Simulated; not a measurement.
## AsRu, settings compared

input.yaml:

```yaml
crystal:
  lattice:
    - [0.0, 2.650977, 2.650977]
    - [2.650977, 0.0, 2.650977]
    - [2.650977, 2.650977, 0.0]
  atoms:
    - { symbol: Ru, position: [0.0, 0.0, 0.0] }
    - { symbol: As, position: [0.5, 0.5, 0.5] }
  symmetry: { tolerance: 0.0003 }
kpoints:
  mp_grid: { grid: [6, 6, 6], shift: [0, 0, 0] }
magnetization:
  spin_polarized: false
scf:
  occupations: { method: fermi_dirac }
hamiltonian:
  pseudopotentials: { kind: paw }
  xc: pbe
basis:
  ecutwfc: 420
output:
  forces: true
  stress: true
  eigenvalues: true
```

Launch command:

```bash
dft run input.yaml --threads 1 --pin off --max-ram 2560MiB --backend cpu --events-out ev --progress --plain --runs-dir out
```

Origin of the cell: a known structure type with other elements, at an estimated volume, so it need not be a known compound.

The smearing width isn't typed, so it takes its default of 0.1 eV.

Output of this run (shortened):

```
SCF iter   1: F=—  HF=-10733.948120 eV  Δρ=2.48e-3  dr2=4.87e-4
SCF iter   2: F=—  HF=-10733.948965 eV  Δρ=1.30e-3  dr2=1.38e-4
SCF iter   3: F=—  HF=-10733.949139 eV  Δρ=1.90e-4  dr2=7.78e-6
SCF iter   4: F=—  HF=-10733.949141 eV  Δρ=6.47e-5  dr2=1.27e-6
SCF iter   5: F=-10733.949142 eV  HF=-10733.949142 eV  Δρ=2.03e-5  dr2=8.15e-8
SCF iter   6: F=-10733.949142 eV  HF=-10733.949142 eV  Δρ=1.00e-5  dr2=2.56e-8
SCF 1 converged in 6 iterations: F = -10733.949142 eV  dr2 = 2.56e-8
SCF converged after 6 iterations
Free energy (F): -10733.949142 eV
Harris-Foulkes:  -10733.949142 eV  (|F-HF|=3.95e-9)
Internal energy: -10733.847580 eV  (E = F + TS)
E sigma→0 (E₀):  -10733.898361 eV
Entropy (-TS):   -0.101562 eV (-50.781 meV/atom)
Fermi energy:    14.174863 eV
--- Per-component energies (eV) ---
  E_band       = -366.656060
  E_kinetic    = 615.340606
  E_local      = -3161.317169  (includes V_loc(G=0)·N_el)
  E_nonlocal   = -322.466673
  E_hartree    = 1405.213861
  E_xc         = -266.741789
  E_vxc        = -314.478697  (∫ρ·V_xc dr)
  E_paw        = -5298.840798  (= ΣΔE_a)
  E_vpaw       = 5.831283  (= ΣTr[D̂ρ^β])
  E_aug_tail   = -0.000164  (compensation charges beyond the density's cutoff)
  E_ewald      = -3705.035455
  E_smearing   = -0.101562  (= −TS)
  Σ components = -10733.949142   (vs F -10733.949142, Δ=0.00e0)
--- Forces (eV/Å), atoms counted from 1 ---
  atom   1  Ru     0.000000    -0.000000     0.000000
  atom   2  As     0.000000     0.000000     0.000000
  max |Σ_I F_I| component: 0.0 eV/Å
--- Stress (GPa, compression-positive) ---
      -15.503568      -0.000000      -0.000000
       -0.000000     -15.503568       0.000000
       -0.000000      -0.000000     -15.503568
  P = ⅓ Tr σ = -15.5036 GPa (-155.036 kbar)
```

The same input was run again with these changes:

1. `accuracy` default → high; `scf.initial_density.chi_scale` default → 0.1
2. `magnetization` { spin_polarized: false } → { spin_polarized: true } (starts: ferro); typed moments: Ru1 3, As2 2
3. `scf.n_extra_bands` default → 2
4. `scf.occupations.width` default → 0.005; `kpoints.mp_grid.shift` [0, 0, 0] → [0.5, 0.5, 0.5]

```tsv
run	end	SCF iterations	P (GPa)	max force component (eV/Å)	moment (μB)	ΔE(σ→0) (meV/atom)
base	converged	6	-15.50	0.000	–	0
1	converged	10	-15.50	0.000	–	0.00
2	converged	14	-15.50	0.000	0.00	0.00
3	converged	6	-15.50	0.000	–	0.00
4	converged	6	-15.83	0.000	–	15.44
```

Energies are compared only where functional, datasets, charge and starting cell are the same.

Caveats of the base run: no moments, though an odd count or open d shells may carry them; the k mesh is coarse if the cell is a metal.

Run 2: a starting moment was lost.
Run 4: the k mesh keeps only part of the crystal's symmetry.

Time of the base run: 0.55 s on 1 thread of Intel(R) Xeon(R) 6975P-C (Granite Rapids), on a shared host, peak memory 0.34 GiB, from the program's own first density.
